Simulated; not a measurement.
Method: DFT PBE, scalar-relativistic, plane waves, PAW. The screen uses 420 eV, coarse Γ-centred meshes (up to 0.6 Å⁻¹ on the start cell), Gaussian smearing of 0.2 eV, tolerances of 0.08 eV/Å and 0.8 GPa and 16 steps at most, with the symmetry of each start kept. Magnetic atoms start with parallel moments. Energies are free energies per atom, good to about 0.1 eV/atom between metallic cells, end volumes are rough, and groups of ends are read at 0.1 Å.

Two unrelaxed guesses for CrC2:

Cell 1.

Space group I4/mmm (No. 139). a = 3.400 Å, b = 3.400 Å, c = 6.120 Å, α = 90.00°, β = 90.00°, γ = 90.00°
```
atom  site  symmetry       x       y       z
  Cr    2a     4/mmm  0.0000  0.0000  0.0000
   C    4e       4mm  0.0000  0.0000  0.3940
```

Cell 2.

Space group P6_3/mmc (No. 194). a = 3.049 Å, b = 3.049 Å, c = 15.832 Å, α = 90.00°, β = 90.00°, γ = 120.00°
```tsv
atom	site	symmetry	x	y	z
Cr	4f	3m.	0.6667	0.3333	0.8610
C	2b	-6m2	0.0000	0.0000	0.7500
C	2d	-6m2	0.3333	0.6667	0.7500
C	4f	3m.	0.6667	0.3333	0.0280
```

**Question.** Which is lower as given, and which after relaxing?

**Answer.** As given, cell 1 is lower by 0.63 eV/atom. Relaxed, cell 2 is lower by 0.17 eV/atom, so the order turns round. Cell 1 goes from I4/mmm at 11.8 Å³/atom to I4/mmm at 9.4 Å³/atom and gains 0.29 eV/atom. Cell 2 goes from P6_3/mmc at 10.6 Å³/atom to P6_3/mmc at 7.6 Å³/atom and gains 1.09 eV/atom. The closest pair in cell 1 goes from C–C at 1.30 Å to C–C at 1.31 Å. The closest pair in cell 2 goes from C–C at 1.76 Å to C–C at 1.49 Å. At the end: counting C atoms around Cr (those within 1.25 times the shortest such distance or 1.15 times the sum of covalent radii; a plus sign parts nearer from farther groups), cell 1 has Cr 2+8 and cell 2 has Cr 4. Cell 1 holds C–C pairs (shortest 1.31 Å); cell 2 holds C–C nets (shortest 1.49 Å). The lowest end among all the guesses of this search lies 0.24 eV/atom under the better of the two.

Other magnetic orders may lie lower.

Timing: of two of the runs behind this (PBE cell relaxation; inputs of 3 to 12 atoms), the shorter took 34 s of wall time and the longer 2.5 min, on one thread of Intel Xeon Platinum 8488C (Sapphire Rapids). Launch command: `dft run input.yaml --threads 1 --pin off --max-ram 2560MiB --backend cpu --events-out ev --progress --plain --runs-dir out`. The hosts were shared with other jobs. The program was a development build.
